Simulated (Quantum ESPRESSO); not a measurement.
The system is TiS.

```
Ti S
1.0
     3.60866    0.00000    0.00000
    -1.80433    3.12519    0.00000
     0.00000    0.00000    3.52187
Ti S
1 1
Direct
  0.00000 0.00000 0.00000
  0.66667 0.33333 0.50000
```

The cell comes from a database or a generator and needn't be the stable form of this composition.

* Program: Quantum ESPRESSO 7.5
* Task: single point
* Functional: PBE
* Potentials or basis: SSSP 1.3 efficiency PBE
* Cutoff: 748 eV
* Density cutoff: 5987 eV
* k mesh: 9 × 9 × 8
* Occupations: fermi-dirac, width 0.05 eV
* Spin: no spin polarisation

On this cell: pressure -21.5 GPa; largest force under 0.003 eV/Å; band gap on the k mesh none (metal or under the smearing width).

The same run follows on a disturbed copy (atoms moved at random, drawn with an rms of 0.05 Å):

```xyz
2
Lattice="3.6087 0.0000 0.0000 -1.8043 3.1252 0.0000 0.0000 0.0000 3.5219" Properties=species:S:1:pos:R:3 pbc="T T T"
Ti    0.0271    0.0113   -0.0529
S     1.7515    1.0282    1.7820
```

Problem. What does the disturbed cell give?

Solution. The energy (extrapolated to zero smearing) moves by +6.2 meV/atom; pressure -21.1 GPa; largest force 0.284 eV/Å; band gap on the k mesh none (metal or under the smearing width).

Forces on the atoms (eV/Å):
```
Ti  -0.269 -0.086  0.027
S    0.269  0.086 -0.027
```

Stress tensor (GPa, compression positive):
```
-19.90  -0.36  -0.42
 -0.36 -19.70  -0.15
 -0.42  -0.15 -23.70
```

Caveats: so large a pressure means that the cell lies far from this level's equilibrium, or that cutoff or potentials fall short (some runs).

Time and hardware: of two timed runs behind this (PBE single point; inputs of 2 atoms), the shorter took 38 s of wall time and the longer 2.6 min, on one thread of Arm Neoverse V1. Launch command of the longer: `OMP_NUM_THREADS=1 pw.x -in pw.in > pw.out`. The hosts were shared, so the times are rough.
